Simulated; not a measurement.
# AlN (P6_3mc):Na_Al, thermodynamic levels from a 72-atom cell

Charge states of Na_Al in AlN (P6_3mc), set against the band edges. Model: a cell of 72 host atoms with 1 Al taken out and 1 Na put in.

Method: place-levels on r2SCAN runs: charge-transition levels and formation energies with image-charge correction and potential alignment at the atomic sites; PAW set soft_1.

## 1. The structure

The cell holds 72 atoms: 35 Al, 36 N and 1 Na. Its edges and angles: a = 9.320 Å, b = 9.320 Å, c = 9.956 Å, α = 90.0°, β = 90.0°, γ = 120.0°. It derives from AlN (space group P6_3mc). Nearest the centre at fractional (0.444, 0.556, 0.500): Na34 at 0.00 Å, N11 at 1.89 Å, N43 at 1.89 Å, N35 at 1.89 Å, N40 at 1.90 Å, Al9 at 3.07 Å, Al13 at 3.07 Å, Al41 at 3.07 Å.

Coordinates:

```xyz
72
Lattice="9.3196 0.0000 0.0000 -4.6598 8.0710 0.0000 0.0000 0.0000 9.9565" Properties=species:S:1:pos:R:3 pbc="T T T"
Al    1.5533    0.8968    2.4852
Al    0.0000    1.7936    4.9743
N     1.5533    0.8968    4.3848
N     0.0000    1.7936    1.8957
Al    1.5533    0.8968    7.4634
Al    0.0000    1.7936    9.9525
N     1.5533    0.8968    9.3631
N     0.0000    1.7936    6.8739
Al    0.0000    3.5871    2.4852
Al   -1.5533    4.4839    4.9743
N     0.0000    3.5871    4.3848
N    -1.5533    4.4839    1.8957
Al    0.0000    3.5871    7.4634
Al   -1.5533    4.4839    9.9525
N     0.0000    3.5871    9.3631
N    -1.5533    4.4839    6.8739
Al   -1.5533    6.2774    2.4852
Al   -3.1065    7.1742    4.9743
N    -1.5533    6.2774    4.3848
N    -3.1065    7.1742    1.8957
Al   -1.5533    6.2774    7.4634
Al   -3.1065    7.1742    9.9525
N    -1.5533    6.2774    9.3631
N    -3.1065    7.1742    6.8739
Al    4.6598    0.8968    2.4852
Al    3.1065    1.7936    4.9743
N     4.6598    0.8968    4.3848
N     3.1065    1.7936    1.8957
Al    4.6598    0.8968    7.4634
Al    3.1065    1.7936    9.9525
N     4.6598    0.8968    9.3631
N     3.1065    1.7936    6.8739
Al    3.1065    3.5871    2.4852
Na    1.5533    4.4839    4.9743
N     3.1065    3.5871    4.3848
N     1.5533    4.4839    1.8957
Al    3.1065    3.5871    7.4634
Al    1.5533    4.4839    9.9525
N     3.1065    3.5871    9.3631
N     1.5533    4.4839    6.8739
Al    1.5533    6.2774    2.4852
Al    0.0000    7.1742    4.9743
N     1.5533    6.2774    4.3848
N     0.0000    7.1742    1.8957
Al    1.5533    6.2774    7.4634
Al    0.0000    7.1742    9.9525
N     1.5533    6.2774    9.3631
N     0.0000    7.1742    6.8739
Al    7.7663    0.8968    2.4852
Al    6.2130    1.7936    4.9743
N     7.7663    0.8968    4.3848
N     6.2130    1.7936    1.8957
Al    7.7663    0.8968    7.4634
Al    6.2130    1.7936    9.9525
N     7.7663    0.8968    9.3631
N     6.2130    1.7936    6.8739
Al    6.2130    3.5871    2.4852
Al    4.6598    4.4839    4.9743
N     6.2130    3.5871    4.3848
N     4.6598    4.4839    1.8957
Al    6.2130    3.5871    7.4634
Al    4.6598    4.4839    9.9525
N     6.2130    3.5871    9.3631
N     4.6598    4.4839    6.8739
Al    4.6598    6.2774    2.4852
Al    3.1065    7.1742    4.9743
N     4.6598    6.2774    4.3848
N     3.1065    7.1742    1.8957
Al    4.6598    6.2774    7.4634
Al    3.1065    7.1742    9.9525
N     4.6598    6.2774    9.3631
N     3.1065    7.1742    6.8739
```

Known beforehand: the electronic dielectric constant, (4.49, 4.49, 4.72), and the static one, (8.15, 8.15, 9.65), computed on the host (DFPT, PBEsol, on the r2SCAN cell), and a cell off the functional's own equilibrium shifts the ionic part.

The cell's shortest repeat is 9.3 Å.

## 2. The runs of each charge state

A transition level is the Fermi level at which two charge states cost the same, so each charge needs its own total energy, at its own relaxed structure.

Each atom starts 0.05 Å or so off its site in a random direction: a symmetric start keeps its symmetry, and would miss off-centre moves and Jahn–Teller distortions. Forces are taken at one point at (¼, ¼, ¼). The cell holds 2 electrons more than the neutral one, with a uniform background that keeps it neutral on the whole.

The sampling was tested on the host first: at the k-points planned (1x1x1 shifted 0.25 0.25 0.25) its energy lies -0.014 eV an atom from the dense-mesh value, under the bound of 0.02 eV set for this test; that bounds the host's error, not the defect's.

One state's input; the others differ in charge, spin, start and seed, and in occupations where the table says so.

The input, qm2.relax/input.yaml:

```yaml
crystal:
  lattice:
    - [9.31956554, 9.0e-08, 0.0]
    - [-4.65978284, 8.07098046, 0.0]
    - [0.0, 0.0, 9.95647772]
  atoms:
    - { symbol: Al, position: [0.22222222, 0.11111111, 0.24960167] }
    - { symbol: Al, position: [0.11111111, 0.22222222, 0.49960167] }
    - { symbol: "N", position: [0.22222222, 0.11111111, 0.44039833] }
    - { symbol: "N", position: [0.11111111, 0.22222222, 0.19039833] }
    - { symbol: Al, position: [0.22222222, 0.11111111, 0.74960167] }
    - { symbol: Al, position: [0.11111111, 0.22222222, 0.99960167] }
    - { symbol: "N", position: [0.22222222, 0.11111111, 0.94039833] }
    - { symbol: "N", position: [0.11111111, 0.22222222, 0.69039833] }
    - { symbol: Al, position: [0.22222222, 0.44444444, 0.24960167] }
    - { symbol: Al, position: [0.11111111, 0.55555556, 0.49960167] }
    - { symbol: "N", position: [0.22222222, 0.44444444, 0.44039833] }
    - { symbol: "N", position: [0.11111111, 0.55555556, 0.19039833] }
    - { symbol: Al, position: [0.22222222, 0.44444444, 0.74960167] }
    - { symbol: Al, position: [0.11111111, 0.55555556, 0.99960167] }
    - { symbol: "N", position: [0.22222222, 0.44444444, 0.94039833] }
    - { symbol: "N", position: [0.11111111, 0.55555556, 0.69039833] }
    - { symbol: Al, position: [0.22222222, 0.77777778, 0.24960167] }
    - { symbol: Al, position: [0.11111111, 0.88888889, 0.49960167] }
    - { symbol: "N", position: [0.22222222, 0.77777778, 0.44039833] }
    - { symbol: "N", position: [0.11111111, 0.88888889, 0.19039833] }
    - { symbol: Al, position: [0.22222222, 0.77777778, 0.74960167] }
    - { symbol: Al, position: [0.11111111, 0.88888889, 0.99960167] }
    - { symbol: "N", position: [0.22222222, 0.77777778, 0.94039833] }
    - { symbol: "N", position: [0.11111111, 0.88888889, 0.69039833] }
    - { symbol: Al, position: [0.55555556, 0.11111111, 0.24960167] }
    - { symbol: Al, position: [0.44444444, 0.22222222, 0.49960167] }
    - { symbol: "N", position: [0.55555556, 0.11111111, 0.44039833] }
    - { symbol: "N", position: [0.44444444, 0.22222222, 0.19039833] }
    - { symbol: Al, position: [0.55555556, 0.11111111, 0.74960167] }
    - { symbol: Al, position: [0.44444444, 0.22222222, 0.99960167] }
    - { symbol: "N", position: [0.55555556, 0.11111111, 0.94039833] }
    - { symbol: "N", position: [0.44444444, 0.22222222, 0.69039833] }
    - { symbol: Al, position: [0.55555556, 0.44444444, 0.24960167] }
    - { symbol: Na, position: [0.44444444, 0.55555556, 0.49960167] }
    - { symbol: "N", position: [0.55555556, 0.44444444, 0.44039833] }
    - { symbol: "N", position: [0.44444444, 0.55555556, 0.19039833] }
    - { symbol: Al, position: [0.55555556, 0.44444444, 0.74960167] }
    - { symbol: Al, position: [0.44444444, 0.55555556, 0.99960167] }
    - { symbol: "N", position: [0.55555556, 0.44444444, 0.94039833] }
    - { symbol: "N", position: [0.44444444, 0.55555556, 0.69039833] }
    - { symbol: Al, position: [0.55555556, 0.77777778, 0.24960167] }
    - { symbol: Al, position: [0.44444444, 0.88888889, 0.49960167] }
    - { symbol: "N", position: [0.55555556, 0.77777778, 0.44039833] }
    - { symbol: "N", position: [0.44444444, 0.88888889, 0.19039833] }
    - { symbol: Al, position: [0.55555556, 0.77777778, 0.74960167] }
    - { symbol: Al, position: [0.44444444, 0.88888889, 0.99960167] }
    - { symbol: "N", position: [0.55555556, 0.77777778, 0.94039833] }
    - { symbol: "N", position: [0.44444444, 0.88888889, 0.69039833] }
    - { symbol: Al, position: [0.88888889, 0.11111111, 0.24960167] }
    - { symbol: Al, position: [0.77777778, 0.22222222, 0.49960167] }
    - { symbol: "N", position: [0.88888889, 0.11111111, 0.44039833] }
    - { symbol: "N", position: [0.77777778, 0.22222222, 0.19039833] }
    - { symbol: Al, position: [0.88888889, 0.11111111, 0.74960167] }
    - { symbol: Al, position: [0.77777778, 0.22222222, 0.99960167] }
    - { symbol: "N", position: [0.88888889, 0.11111111, 0.94039833] }
    - { symbol: "N", position: [0.77777778, 0.22222222, 0.69039833] }
    - { symbol: Al, position: [0.88888889, 0.44444444, 0.24960167] }
    - { symbol: Al, position: [0.77777778, 0.55555556, 0.49960167] }
    - { symbol: "N", position: [0.88888889, 0.44444444, 0.44039833] }
    - { symbol: "N", position: [0.77777778, 0.55555556, 0.19039833] }
    - { symbol: Al, position: [0.88888889, 0.44444444, 0.74960167] }
    - { symbol: Al, position: [0.77777778, 0.55555556, 0.99960167] }
    - { symbol: "N", position: [0.88888889, 0.44444444, 0.94039833] }
    - { symbol: "N", position: [0.77777778, 0.55555556, 0.69039833] }
    - { symbol: Al, position: [0.88888889, 0.77777778, 0.24960167] }
    - { symbol: Al, position: [0.77777778, 0.88888889, 0.49960167] }
    - { symbol: "N", position: [0.88888889, 0.77777778, 0.44039833] }
    - { symbol: "N", position: [0.77777778, 0.88888889, 0.19039833] }
    - { symbol: Al, position: [0.88888889, 0.77777778, 0.74960167] }
    - { symbol: Al, position: [0.77777778, 0.88888889, 0.99960167] }
    - { symbol: "N", position: [0.88888889, 0.77777778, 0.94039833] }
    - { symbol: "N", position: [0.77777778, 0.88888889, 0.69039833] }
  host:
    repeats: [3, 3, 2]
    atoms:
      - { symbol: Al, position: [0.66666667, 0.33333333, 0.49920333] }
      - { symbol: Al, position: [0.33333333, 0.66666667, 0.99920333] }
      - { symbol: "N", position: [0.66666667, 0.33333333, 0.88079667] }
      - { symbol: "N", position: [0.33333333, 0.66666667, 0.38079667] }
total_charge: -2
basis:
  ecutwfc: 500
  xc_grid: 2
hamiltonian:
  xc: r2scan
  pseudopotentials: { kind: paw, paw: { folder: soft_1 } }
kpoints:
  mp_grid: { grid: [1, 1, 1], shift: [0.25, 0.25, 0.25] }
scf:
  occupations: { method: fixed }
  max_iter: 60
output:
  forces: true
  charged_corrections:
    epsilon: [4.49, 4.49, 4.72]
    static_epsilon: [8.15, 8.15, 9.65]
    defect_position: [0.444444, 0.555556, 0.499602]
relax:
  f_tol: 0.02
  max_steps: 80
  random_displacement: { amplitude: 0.05, seed: 2938 }
checkpoint:
  write: "../qm2.relax.run"
  compress: false
  write_wavefunctions: true
  write_every: 100000
```

The run is started by

```
dft run input.yaml --threads 4 --pin off --max-ram 15073MiB --backend cpu --events-out ev --progress --plain --runs-dir out
```

Defect states can disperse in a cell of this size, so the energy is taken again at a 2×2×2 shifted mesh, on the relaxed structure.

The run of this state that the levels use, under r2SCAN:

The input, qm2.point/input.yaml:

```yaml
crystal:
  checkpoint: "../qm2.relax.run"
  host: checkpoint
total_charge: -2
basis:
  ecutwfc: 500
  xc_grid: 2
hamiltonian:
  xc: r2scan
  pseudopotentials: { kind: paw, paw: { folder: soft_1 } }
kpoints:
  mp_grid: { grid: [2, 2, 2], shift: [0.5, 0.5, 0.5] }
scf:
  occupations: { method: fermi_dirac, width: 0.01 }
  max_iter: 60
output:
  forces: true
  eigenvalues: true
  charged_corrections:
    epsilon: [4.49, 4.49, 4.72]
    static_epsilon: [8.15, 8.15, 9.65]
    defect_position: [0.444444, 0.555556, 0.499602]
  eigenstates: { localisation: true }
  populations: true
checkpoint:
  read: "../qm2.relax.run"
  write: "../qm2.point.run"
  compress: false
  write_wavefunctions: false
  write_every: 100000
```

Relaxations under r2SCAN at one point at (¼, ¼, ¼); times on 4 threads of Arm Neoverse V1, shared host:

```csv
charge,moment (μB),occupations,outcome,steps,largest displacement against the far atoms (Å),time
−2,0,fixed,converged,7,0.31,95 s
−1,1,fixed,converged,6,0.31,4.5 min
0,0,fixed,not converged,-,-,55 s
0,0,fermi-dirac,converged,7,0.29,2.5 min
0,2,fixed,converged,7,0.31,5.2 min
+1,1,fixed,converged,8,0.32,5.1 min
+1,3,fixed,converged,6,0.32,4 min
```

Single points under r2SCAN at a 2×2×2 shifted mesh; times on 4 threads of Arm Neoverse V1, shared host:

```csv
charge,moment (μB),occupations,outcome,time
−2,0,fermi-dirac,converged,78 s
−1,1,fermi-dirac,converged,4.6 min
0,0,fermi-dirac,converged,1.7 min
0,2,fermi-dirac,converged,4.5 min
+1,1,fermi-dirac,converged,3.6 min
+1,3,fermi-dirac,converged,3.9 min
```

Distances (Å) from Na34 to the nearest atoms after relaxation with r2SCAN:

| charge | moment (μB) | 1. | 2. | 3. | 4. | 5. | 6. |
| --- | --- | --- | --- | --- | --- | --- | --- |
| −2 | 0 | N 2.14 | N 2.14 | N 2.14 | N 2.19 | Al 3.07 | Al 3.07 |
| −1 | 1 | N 2.15 | N 2.15 | N 2.17 | N 2.19 | N 3.06 | Al 3.08 |
| 0 | 0 | N 2.16 | N 2.16 | N 2.16 | N 2.21 | N 3.01 | Al 3.07 |
| 0 | 2 | N 2.16 | N 2.16 | N 2.16 | N 2.21 | N 2.99 | Al 3.06 |
| +1 | 1 | N 2.16 | N 2.18 | N 2.18 | N 2.24 | N 3.01 | Al 3.10 |
| +1 | 3 | N 2.16 | N 2.17 | N 2.17 | N 2.23 | N 2.97 | Al 3.08 |

[end of part 1 of 2]

[Logs are printed without paths, hosts, clocks, repeated set-up lines and the standing remarks that a program may print on its own settings, such as how far it seeks lower states.]

[Hosts, paths, dates, database ids (printed as entryN), source tags and the programs' standing remarks are cut or masked in the printed files.]

[Where a table of states has a column of steps, it counts the stored structures, which are thinned; the runs took as many ionic steps or more.]

[A defect's name tells the site on which it was built; relaxed atoms can leave that site.]

[For some hosts the program warned that the k-mesh of the response run may be too coarse for force constants and the static dielectric constant; such warnings are not shown here.]
